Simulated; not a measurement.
Computed with an electronic-structure code, DFT PBE, scalar-relativistic, plane waves, PAW. Settings: cutoff 420 eV, Γ-centred meshes spaced at most about 0.3 Å⁻¹, and about 0.25 Å⁻¹ or finer for metals (2π included), Gaussian smearing. No spin polarisation.

Temperature and zero-point effects are left out.

Question: Order these relaxed structures of Ge₃Cl by energy, lowest first, with the energy over the lowest of them.
A.

```cif
data_structure
_symmetry_space_group_name_H-M 'Fm-3m'
_symmetry_Int_Tables_number 225
_cell_length_a 6.8128
_cell_length_b 6.8128
_cell_length_c 6.8128
_cell_angle_alpha 90.000
_cell_angle_beta 90.000
_cell_angle_gamma 90.000
_cell_volume 316.22
loop_
_atom_site_label
_atom_site_type_symbol
_atom_site_symmetry_multiplicity
_atom_site_Wyckoff_symbol
_atom_site_fract_x
_atom_site_fract_y
_atom_site_fract_z
_atom_site_occupancy
Ge1 Ge 4 b 0.50000 0.00000 0.00000 1
Ge2 Ge 8 c 0.25000 0.75000 0.75000 1
Cl1 Cl 4 a 0.00000 0.00000 0.00000 1
```

B.

```cif
data_structure
_symmetry_space_group_name_H-M 'P6_3/mmc'
_symmetry_Int_Tables_number 194
_cell_length_a 7.6379
_cell_length_b 7.6379
_cell_length_c 3.7084
_cell_angle_alpha 90.000
_cell_angle_beta 90.000
_cell_angle_gamma 120.000
_cell_volume 187.36
loop_
_atom_site_label
_atom_site_type_symbol
_atom_site_symmetry_multiplicity
_atom_site_Wyckoff_symbol
_atom_site_fract_x
_atom_site_fract_y
_atom_site_fract_z
_atom_site_occupancy
Ge1 Ge 6 h 0.29027 0.14513 0.75000 1
Cl1 Cl 2 d 0.66667 0.33333 0.25000 1
```

C.

```cif
data_structure
_symmetry_space_group_name_H-M 'I4/mmm'
_symmetry_Int_Tables_number 139
_cell_length_a 3.8292
_cell_length_b 3.8292
_cell_length_c 12.0882
_cell_angle_alpha 90.000
_cell_angle_beta 90.000
_cell_angle_gamma 90.000
_cell_volume 177.24
loop_
_atom_site_label
_atom_site_type_symbol
_atom_site_symmetry_multiplicity
_atom_site_Wyckoff_symbol
_atom_site_fract_x
_atom_site_fract_y
_atom_site_fract_z
_atom_site_occupancy
Ge1 Ge 2 b 0.50000 0.50000 0.00000 1
Ge2 Ge 4 d 0.50000 0.00000 0.25000 1
Cl1 Cl 2 a 0.00000 0.00000 0.00000 1
```

Answer: B (0 meV/atom), A (75 meV/atom), C (126 meV/atom). Forms: B P6_3/mmc; A BiF3 (D0_3) type, Fm-3m; C I4/mmm. Counting Ge atoms around Cl (those within 1.25 times the shortest such distance or 1.15 times the sum of covalent radii; a plus sign parts nearer from farther groups; the shortest distance is added where it is long for a bond): B has Cl 6+6 from 3.1 Å; A has Cl 8+6 from 3.0 Å; C has Cl 4 from 2.7 Å. All come from invented guesses. Even the lowest of the cells shown lies +0.12 eV/atom against the elements.

No dispersion correction is applied, so the spacing and binding between layers, chains or molecules are poorly described (I4/mmm), and this can change margins and order among such cells. In Fm-3m, I4/mmm an odd number of electrons in the primitive cell allows no gap without spin; a larger cell or a magnetic state could open one. Cells relaxed within their symmetry can be saddle points. Some structure types and database cells were kept out of the candidates from the start, so a known form may be missing.
